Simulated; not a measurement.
**Calculated O-17 NMR of the central transition for LiInSi2O6 at a changed volume**

Cell: a structure deposited in the COD, relaxed with PBE at fixed cell and then changed (volume scaled by 0.95, ions relaxed).

```
CELL_PARAMETERS angstrom
4.82037 -4.45075 0.00000
4.82037 4.45075 0.00000
-1.85234 0.00000 4.95695
ATOMIC_POSITIONS crystal
Li 0.75676 0.24324 0.25000
Li 0.24324 0.75676 0.75000
In 0.10960 0.89040 0.25000
In 0.89040 0.10960 0.75000
Si 0.22070 0.39037 0.27900
Si 0.60963 0.77930 0.22100
Si 0.77930 0.60963 0.72100
Si 0.39037 0.22070 0.77900
O 0.04077 0.20758 0.16655
O 0.79242 0.95923 0.33345
O 0.95923 0.79242 0.83345
O 0.20758 0.04077 0.66655
O 0.12509 0.61836 0.38450
O 0.38164 0.87491 0.11550
O 0.87491 0.38164 0.61550
O 0.61836 0.12509 0.88450
O 0.32653 0.39500 0.03119
O 0.60500 0.67347 0.46881
O 0.67347 0.60500 0.96881
O 0.39500 0.32653 0.53119
```

Atom numbers follow the list; atoms alike are taken as one site, whose name carries the number of the first.

The numbers come from a DFT calculation (PBE, plane waves and PAW, scalar-relativistic, 420 eV cutoff, Γ-centred 4×4×4 k-points, Fermi–Dirac smearing 0.02 eV).

O-17 has I = 5/2 and Q = -25.58 mb (Pyykkö 2018); at 18.8 T its Larmor frequency is ν₀ = 108.6 MHz. Only the quadrupole interaction is simulated: positions count from each site's isotropic chemical shift, and J coupling is left out, as are shift anisotropy and dipolar coupling, which fast spinning averages.

The O sites: O9 (atoms 9, 10, 11, 12; 1 Si at 1.64 Å, 1 Li at 2.01 Å, 2 In at 2.12–2.22 Å); O13 (atoms 13, 14, 15, 16; 1 Si at 1.59 Å, 1 Li at 1.90 Å, 1 In at 2.07 Å); O17 (atoms 17, 18, 19, 20; 2 Si at 1.64 Å, angle 136°; also 2 Li at 2.96–3.06 Å, 1 In at 3.34 Å).

Fitted components of the simulated spectrum:

```
component  |C_Q| (MHz)     η
        A         3.38  0.77
        B         4.07  0.41
        C         5.35  0.30
```

Task: Which site most likely gives which component?

Result: By the calculation, A is O9, B is O13, C is O17. At O17 V_zz runs parallel to the line that joins its two neighbours (within 4°). Like point charges on the first shell alone (each adding as 1/d³) would give the same order, so the shape of the shell goes a long way to explain it.

Without spin–orbit coupling (the program notes it for In) the gradients can shift by some per cent, and by up to a factor of two, as the program warns. At this changed cell the PBE pressure is 11 GPa.

Run time: the run behind this (20 atoms in its input) took 51 s (wall time) on 4 threads of Intel Xeon Platinum 8259CL (Skylake/Cascade Lake). Command: `dft run input.yaml --threads 4 --pin off --max-ram 8192MiB --backend cpu --events-out ev --progress --plain --runs-dir out`. The host was shared, and the program was a development build.
